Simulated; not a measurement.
CsCl-type LuSi

The computed numbers are results of r²SCAN, scalar-relativistic (no spin polarisation) in a plane-wave PAW code at 500 eV, 10×10×10 k-mesh, Gaussian smearing of 0.05 eV. The datasets are the program's generated set soft_2.

```
Lu Si
1.0
     3.43956    0.00000    0.00000
     0.00000    3.43956    0.00000
     0.00000    0.00000    3.43956
Lu Si
1 1
Direct
  0.00000 0.00000 0.00000
  0.50000 0.50000 0.50000
```

The start was a prototype's sites filled with these elements, not a measured cell.

The cell above was scaled in volume, its shape and atoms being fixed by the lattice's symmetry. Energies are counted from the cell above.

Cell and atoms are those of this level's equilibrium.

| V (Å³/atom) | ΔE (meV/atom) | P from the stress (GPa) |
| --- | --- | --- |
| 19.532 | 9.50 | 3.72 |
| 19.939 | 2.47 | 1.82 |
| 20.346 | 0.00 | 0.08 |
| 20.753 | 1.79 | -1.52 |
| 21.160 | 7.51 | -2.95 |
| 21.770 | 22.49 | -4.79 |

Task: Do the energies and the pressures agree? Compare −ΔE/ΔV between neighbouring points (1 meV/Å³ = 0.1602 GPa) with the mean of their pressures.

Result: 
```json
{"interval (Å³/atom)": "19.53 to 19.94", "−ΔE/ΔV (GPa)": "2.8", "mean P (GPa)": "2.8"}
{"interval (Å³/atom)": "19.94 to 20.35", "−ΔE/ΔV (GPa)": "1.0", "mean P (GPa)": "0.9"}
{"interval (Å³/atom)": "20.35 to 20.75", "−ΔE/ΔV (GPa)": "-0.7", "mean P (GPa)": "-0.7"}
{"interval (Å³/atom)": "20.75 to 21.16", "−ΔE/ΔV (GPa)": "-2.3", "mean P (GPa)": "-2.2"}
{"interval (Å³/atom)": "21.16 to 21.77", "−ΔE/ΔV (GPa)": "-3.9", "mean P (GPa)": "-3.9"}
```
They differ by 0.06 GPa at most.

Task: What do the two routes give for V0, B0 and B0′?

Result: A third-order Birch–Murnaghan fit of the energies: V0 = 20.37 Å³/atom, B0 = 83 GPa, B0′ = 3.6. A polynomial of P in ln V, with B = −dP/d ln V at P = 0: V0 = 20.36 Å³/atom, B0 = 83 GPa, B0′ = 3.7.

B0·V0 = 82.9 GPa × 20.37 Å³ = 10.54 eV/atom sets the scale: near the minimum ΔE ≈ ½ B0 V0 x², with x = V/V0 − 1, and a pressure of 0.8 GPa squeezes the volume by about 1 %. At the ends of the curve: x = −4.1 % predicts 8.9 meV/atom and the run gives 9.5; x = +6.9 % predicts 24.9 meV/atom and the run gives 22.5. The lopsidedness is anharmonic: atoms resist being pushed together more than being pulled apart.

No spin–orbit coupling, a notable omission for heavy elements. The cell is a metal with an odd number of electrons, and spin polarisation wasn't tried.

Time and hardware: 6 of the runs behind this (r2SCAN single point; inputs of 2 atoms) took 4 to 16 s of wall time each (median 4.4 s), on 2 threads of Arm Neoverse V2. Launch command: `dft run input.yaml --threads 2 --pin off --max-ram 2662MiB --backend cpu --events-out ev --progress --plain --runs-dir out`. The hosts were shared with other jobs. The program was a development build.
